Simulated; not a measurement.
Theory: DFT PBE, scalar-relativistic, plane waves, PAW. Settings: cutoff 420 eV, Γ-centred meshes spaced at most about 0.3 Å⁻¹ (2π included), Gaussian smearing. No spin polarisation.

All energies are static (0 K, no zero-point motion).

Two relaxed structures of Ga₂SnO₄:

A.

```cif
data_structure
_symmetry_space_group_name_H-M 'I-42m'
_symmetry_Int_Tables_number 121
_cell_length_a 4.4315
_cell_length_b 4.4315
_cell_length_c 11.3382
_cell_angle_alpha 90.000
_cell_angle_beta 90.000
_cell_angle_gamma 90.000
_cell_volume 222.66
loop_
_atom_site_label
_atom_site_type_symbol
_atom_site_symmetry_multiplicity
_atom_site_Wyckoff_symbol
_atom_site_fract_x
_atom_site_fract_y
_atom_site_fract_z
_atom_site_occupancy
Ga1 Ga 4 d 0.50000 0.00000 0.25000 1
Sn1 Sn 2 b 0.50000 0.50000 0.00000 1
O1 O 8 i 0.75555 0.24445 0.34300 1
```

B.

```cif
data_structure
_symmetry_space_group_name_H-M 'P6_322'
_symmetry_Int_Tables_number 182
_cell_length_a 5.2883
_cell_length_b 5.2883
_cell_length_c 8.9108
_cell_angle_alpha 90.000
_cell_angle_beta 90.000
_cell_angle_gamma 120.000
_cell_volume 215.81
loop_
_atom_site_label
_atom_site_type_symbol
_atom_site_symmetry_multiplicity
_atom_site_Wyckoff_symbol
_atom_site_fract_x
_atom_site_fract_y
_atom_site_fract_z
_atom_site_occupancy
Ga1 Ga 4 f 0.66667 0.33333 0.95409 1
Sn1 Sn 2 b 0.00000 0.00000 0.25000 1
O1 O 2 c 0.66667 0.33333 0.75000 1
O2 O 6 g 0.68513 0.68513 0.00000 1
```

**Question.** Which form is favoured at zero pressure, and by what margin per atom?

**Answer.** A is lower, by 29 meV/atom. A has space group I-42m (No. 121), 15.9 Å³/atom and a gap of 1.48 eV on its mesh; B has space group P6_322 (No. 182), 15.4 Å³/atom and a gap of 2.48 eV. Counting O atoms around Ga and Sn (those within 1.25 times the shortest such distance or 1.15 times the sum of covalent radii; a plus sign parts nearer from farther groups; the shortest distance is added where it is long for a bond), A has Ga 4, Sn 4 and B has Ga 4, Sn 6+3 from 2.8 Å. The lower one is the more open, so pressure narrows the difference. In A, Ga has 4 O at 1.89 Å; Sn has 4 O at 2.35 Å; O has 2 Ga at 1.89 Å and 1 Sn at 2.35 Å. In B, Ga is surrounded by 4 O at 1.82–1.86 Å; around Sn lie 6 O at 2.78 Å and 3 O at 3.05 Å; O on a site of symmetry 32 has 2 Ga at 1.82 Å, 6 O at 2.87 Å and 3 Sn at 3.05 Å; 1 more site not described. Both come from invented guesses. The lowest form computed isn't among them: it has space group P1 (No. 1), 16.3 Å³/atom and lies 132 meV/atom below the best shown.

Kohn–Sham gaps at this level usually fall short of measured ones. Cells relaxed within their symmetry can be saddle points. Some types were kept out of the candidates beforehand, so the set may lack a known form.
